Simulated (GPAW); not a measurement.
Crystal: Nb.

```
Nb
1.0
     2.71964    0.00000    0.00000
     0.00000    2.71964    0.00000
     0.00000    0.00000    2.71964
Nb
1
Direct
  0.50000 0.50000 0.50000
```

The cell was built by a generator and needn't be a form met in nature.

```yaml
Program: GPAW 26.7.0
Task: relaxation of cell and atoms
Functional: SCAN
Potentials_or_basis: GPAW PAW data sets (gpaw-data 1.2.1)
Cutoff: 600 eV
Basis: pw
k_mesh: 8 × 8 × 8
Occupations: fermi-dirac, width 0.05 eV
Spin: no spin polarisation
```

At the start: pressure -4.3 GPa; volume 20.12 Å³/atom.

Q: How do energy, volume and symmetry change on relaxing?

A: Over 3 steps the energy falls by 8.6 meV/atom and the volume is 19.46 Å³/atom (-3.3 %); space group Pm-3m (No. 221, to 0.05 Å).

Step by step:
```csv
step,energy change (eV),largest force (eV/Å),pressure (GPa),volume (Å³)
1,0.0000,0.0000,-4.35,20.12
2,-0.0080,0.0000,-1.33,19.65
3,-0.0086,0.0000,0.04,19.46
```

Final structure:
```
Nb
1.0
     2.68958    0.00000    0.00000
     0.00000    2.68958    0.00000
     0.00000    0.00000    2.68958
Nb
1
Direct
  0.50000 0.50000 0.50000
```

Caveat: the real-space grid changes only in steps as the cell moves; the PAW data sets were made with another functional, which shifts forces and pressure a little.

Run time: the SCAN cell relaxation behind this took 57 s on one thread of Arm Neoverse V1. The host was shared with other jobs.
